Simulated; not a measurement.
**Elastic constants of NaLiB₂C₂: input and output**

Computed with an electronic-structure code, DFT PBEsol, scalar-relativistic, plane waves, PAW.

It can be run as:
```bash
dft run input.yaml --threads 1 --pin off --backend cpu --events-out ev --progress --plain --runs-dir out  # memory cap (--max-ram) not shown
```

Input (bare energies are in eV):
```yaml
crystal:
  lattice:
    - [2.7723612377, 0.0, 0.0]
    - [-1.3861806188, 2.4009352603, 0.0]
    - [0.0, 0.0, 7.6233360753]
  atoms:
    - { symbol: Na, position: [0.0, 0.0, 0.0] }
    - { symbol: Li, position: [0.0, 0.0, 0.5] }
    - { symbol: B, position: [0.3333333333, 0.6666666667, 0.2737652693] }
    - { symbol: B, position: [0.6666666667, 0.3333333333, 0.7262347307] }
    - { symbol: C, position: [0.3333333333, 0.6666666667, 0.7265234105] }
    - { symbol: C, position: [0.6666666667, 0.3333333333, 0.2734765895] }
basis:
  ecutwfc: 420
kpoints:
  mp_grid: { grid: [12, 12, 4] }
hamiltonian:
  xc: pbesol
scf:
  occupations: { method: fixed }
output:
  forces: true
  stress: true
  eigenvalues: true
elastic:
  mode: relaxed_ion
```

From the output:
```
--- Elastic constants: 3 strain directions × 4 members + reference (group order 12) ---
  dense FFT box of the reference and of every strained cell: 20×20×54
  strains applied: 11, 33, 23; error gains: componentwise 1.00 (the most a stress slope's error grows in a printed constant), spectral 1.41 (1 for all six strains in a standard setting)
  C = ∂σ_k/∂η_j (tension-positive GPa; Voigt order 11 22 33 23 13 12):
       569.181     83.444      1.335      5.586      0.000      0.000
        83.444    569.181      1.335     -5.586     -0.000     -0.000
         1.354      1.354    205.601     -0.000     -0.000     -0.000
         5.592     -5.592      0.000     52.678     -0.000     -0.000
         0.000     -0.000      0.000      0.000     52.678      5.592
         0.000     -0.000     -0.000     -0.000      5.586    242.869
  reference stress σ⁰ (GPa):      0.004      0.004      0.003     -0.000      0.000      0.000
  C* (energy form; C + prestress term) asymmetry max|C*_kj − C*_jk| = 1.788e-2 GPa — a small one proves nothing (zero by symmetry where the batch's group is 432, −43m or m−3m); a large one is finite-difference/SCF noise where every solve ...
  moduli (Voigt/Reuss/Hill, GPa): K = 168.47/126.77/147.62   G = 153.50/92.85/123.18   E = 289.12   ν = 0.174
  mechanically stable: yes (min eigenvalue of sym C = 52.51 GPa)
  the stresses are not corrected for the forces that the relaxations left standing (`elastic.f_tol`)
  strain η (Voigt 11):  stress-route row diagonal C_11 = 569.18 GPa, energy-path curvature d²(F+E_count+ΔE)/dδ²/Ω₀ = 569.36 GPa
    cells at ±δ against ±2δ: C11 569.15 and 569.04 GPa, apart by 0.02 % of the column's largest entry
         δ    σ_11 (GPa) F (eV) n_scf n_hpsi n_pw
    -4.000e-3      -2.3001       -2478.8131290      10   52122   1003   relax 5 steps, max|allowed force component| 2.05e-5 eV/Å
    -2.000e-3      -1.1416       -2478.8142362      10   52634   1004   relax 3 steps, max|allowed force component| 2.21e-5 eV/Å
     2.000e-3       1.1350       -2478.8142414      10   52898   1008   relax 3 steps, max|allowed force component| 1.11e-5 eV/Å
     4.000e-3       2.2522       -2478.8131831      10   53616   1013   relax 4 steps, max|allowed force component| 3.33e-5 eV/Å
  strain η (Voigt 33):  stress-route row diagonal C_33 = 205.60 GPa, energy-path curvature d²(F+E_count+ΔE)/dδ²/Ω₀ = 205.31 GPa
    cells at ±δ against ±2δ: C33 205.56 and 205.43 GPa, apart by 0.06 % of the column's largest entry
         δ    σ_33 (GPa) F (eV) n_scf n_hpsi n_pw
    -4.000e-3      -0.8272       -2478.8140984      10   22308   1003   relax 4 steps, max|allowed force component| 7.05e-8 eV/Å
    -2.000e-3      -0.4105       -2478.8144691      10   22232   1004   relax 2 steps, max|allowed force component| 1.70e-5 eV/Å
     2.000e-3       0.4118       -2478.8144615      10   22235   1010   relax 2 steps, max|allowed force component| 3.09e-5 eV/Å
     4.000e-3       0.8162       -2478.8140857      10   21971   1010   relax 2 steps, max|allowed force component| 3.21e-5 eV/Å
  strain η (Voigt 23):  stress-route row diagonal C_44 = 52.68 GPa, energy-path curvature d²(F+E_count+ΔE)/dδ²/Ω₀ = 52.87 GPa
    cells at ±δ against ±2δ: C44 52.70 and 52.76 GPa, apart by 0.11 % of the column's largest entry
         δ    σ_23 (GPa) F (eV) n_scf n_hpsi n_pw
    -4.000e-3      -0.2109       -2478.8144756      10   52568   1006   relax 5 steps, max|allowed force component| 2.00e-5 eV/Å
    -2.000e-3      -0.1054       -2478.8145537      10   52771   1006   relax 5 steps, max|allowed force component| 1.90e-5 eV/Å
     2.000e-3       0.1054       -2478.8145537      10   53174   1006   relax 5 steps, max|allowed force component| 1.19e-5 eV/Å
     4.000e-3       0.2112       -2478.8144756      10   53121   1006   relax 3 steps, max|allowed force component| 3.00e-5 eV/Å
```

The cell was built by swapping an element in a database structure (itself possibly hypothetical) and relaxing; it need not be the stable form of this composition.

Timing: the PBEsol elastic-constant run behind this (6 atoms in its input) took 7 min of wall time on one thread (processor not recorded). The program was a development build.
